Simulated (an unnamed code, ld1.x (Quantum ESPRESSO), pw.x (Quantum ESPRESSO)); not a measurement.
**What a changed setting does to a pw.x run (fcc Si)**

Potential: norm-conserving Troullier–Martins (Kleinman–Bylander form), ld1.x (Quantum ESPRESSO) 7.5, LDA (PW92); core [Ne], reference 3s2 3p2; waves: 3s (bound): rc 1.55 bohr; 3d channel at 0.15 Ry: rc 1.65 bohr; 3p (bound): rc 1.95 bohr; local part: the p channel; core correction: a·sin(br)/r model core, default radius (core density twice the valence density).

The reference run (k-mesh 15³, cutoffs 50/200 Ry, Fermi–Dirac 0.01 Ry, mixing_beta 0.4, conv_thr 1e-9, no spin) gives 0.48 GPa at 13.850 Å³/atom, where all-electron LAPW gives 0.45 GPa. This run, with its own iteration cap, changes input_dft to sla+noc, a wrong or extreme entry chosen on purpose.

```
&control
  calculation='scf', prefix='x', pseudo_dir='./', outdir='./tmp', tstress=.true., disk_io='none'
/
&system
  ibrav=0, nat=1, ntyp=1, ecutwfc=50, ecutrho=200, nbnd=9,
  occupations='smearing', smearing='fd', degauss=0.01, input_dft='sla+noc'
/
&electrons
  conv_thr=1e-09, mixing_beta=0.4, electron_maxstep=70
/
ATOMIC_SPECIES
Si 1.0 Si.UPF
CELL_PARAMETERS angstrom
  0.00000000 1.90607474 1.90607474
  1.90607474 0.00000000 1.90607474
  1.90607474 1.90607474 0.00000000
ATOMIC_POSITIONS crystal
Si 0.0000 0.0000 0.0000
K_POINTS automatic
15 15 15 0 0 0
```

```bash
pw.x < Si.scf.in > Si.scf.out
```

Problem. How does the run end?

Solution. It converges in 6 iterations; the free energy moves by +8.06 eV/atom and the pressure by +8.34 GPa. The functional is no longer that of the file, so the result is not meaningful.

```
Exchange-correlation= SLA+NOC
     Message from routine setup:
     using ibrav=0 with symmetry is DISCOURAGED, use correct ibrav instead
     lattice parameter (alat)  =       5.0939  a.u.
     unit-cell volume          =      93.4644 (a.u.)^3
     number of electrons       =         4.00
     number of Kohn-Sham states=            9
     kinetic-energy cutoff     =      50.0000  Ry
     charge density cutoff     =     200.0000  Ry
     scf convergence threshold =      1.0E-09
     Exchange-correlation= SLA+NOC
     number of k points=   120  Fermi-Dirac smearing, width (Ry)=  0.0100
     iteration #  1     ecut=    50.00 Ry     beta= 0.40
     total energy              =      -9.06848882 Ry
     estimated scf accuracy    <       0.00480032 Ry
     iteration #  2     ecut=    50.00 Ry     beta= 0.40
     total energy              =      -9.06781167 Ry
     estimated scf accuracy    <       0.00138341 Ry
     iteration #  3     ecut=    50.00 Ry     beta= 0.40
     total energy              =      -9.06790916 Ry
     estimated scf accuracy    <       0.00000475 Ry
     iteration #  4     ecut=    50.00 Ry     beta= 0.40
     total energy              =      -9.06791116 Ry
     estimated scf accuracy    <       0.00000002 Ry
     iteration #  5     ecut=    50.00 Ry     beta= 0.40
     total energy              =      -9.06791118 Ry
     estimated scf accuracy    <          2.9E-09 Ry
     iteration #  6     ecut=    50.00 Ry     beta= 0.40
     the Fermi energy is    12.6490 ev
!    total energy              =      -9.06791118 Ry
     estimated scf accuracy    <          2.5E-11 Ry
     smearing contrib. (-TS)   =      -0.00195928 Ry
     The total energy is F=E-TS. E is the sum of the following terms:
     one-electron contribution =       4.91008857 Ry
     hartree contribution      =       0.02747824 Ry
     xc contribution           =      -3.82047818 Ry
     ewald contribution        =     -10.18304053 Ry
     convergence has been achieved in   6 iterations
          total   stress  (Ry/bohr**3)                   (kbar)     P=       88.14
     Message from routine punch:
     Nothing written, as per user request (disk_io='none')
```

The run took about 5.6 s on one core of a shared host (Neoverse-V2, 96 threads, 742 GiB, load 76).
